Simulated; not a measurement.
**Structure optimisation: caesium, dhcp**

The calculation used DFT, r2SCAN, plane waves (500 eV) with PAW, scalar-relativistic. (PAW data from PBE, frozen cores regenerated.)

k-point mesh 7×7×2, Fermi-Dirac smearing 0.1 eV, no spin polarisation. Cell and atoms relax.

Starting structure:

```
CELL_PARAMETERS angstrom
5.38548 0.00000 0.00000
-2.69274 4.66396 0.00000
0.00000 0.00000 17.58896
ATOMIC_POSITIONS crystal
Cs 0.00000 0.00000 0.00000
Cs 0.00000 0.00000 0.50000
Cs 0.33333 0.66667 0.25000
Cs 0.66667 0.33333 0.75000
```

Q: The pressure at the start is 0.2 GPa. By how much does the volume change?

A: From 110.45 to 124.03 Å³ per atom, 12.3 %. The final cell has a = 5.583 Å, c = 18.381 Å (c/a = 3.292).

Q: How much energy does the relaxation gain?

A: 9.9 meV per atom.

Path of the relaxation (the plane waves are chosen anew near the end, which can shift the energy a little):

| step | E − E(final) (meV/atom) | V (Å³/atom) | P (GPa) | max force (eV/Å) |
| --- | --- | --- | --- | --- |
| 0 | 9.90 | 110.448 | 0.25 | 0.000 |
| 1 | 8.23 | 111.578 | 0.22 | 0.000 |
| 2 | 0.11 | 122.776 | 0.02 | 0.000 |
| 3 | 0.02 | 124.033 | 0.00 | 0.000 |
| 4 | 0.00 | 124.033 | 0.00 | 0.000 |

Time and hardware: the r2SCAN relaxation behind this (4 atoms in its input) took 3.8 min of wall time on one thread of Intel Xeon Platinum 8259CL (Skylake/Cascade Lake). The command was `dft run input.yaml --threads 1 --pin off --max-ram 3584MiB --backend cpu --events-out ev --progress --plain --runs-dir out`. The host was shared, so the time is rough. The program was a development build.
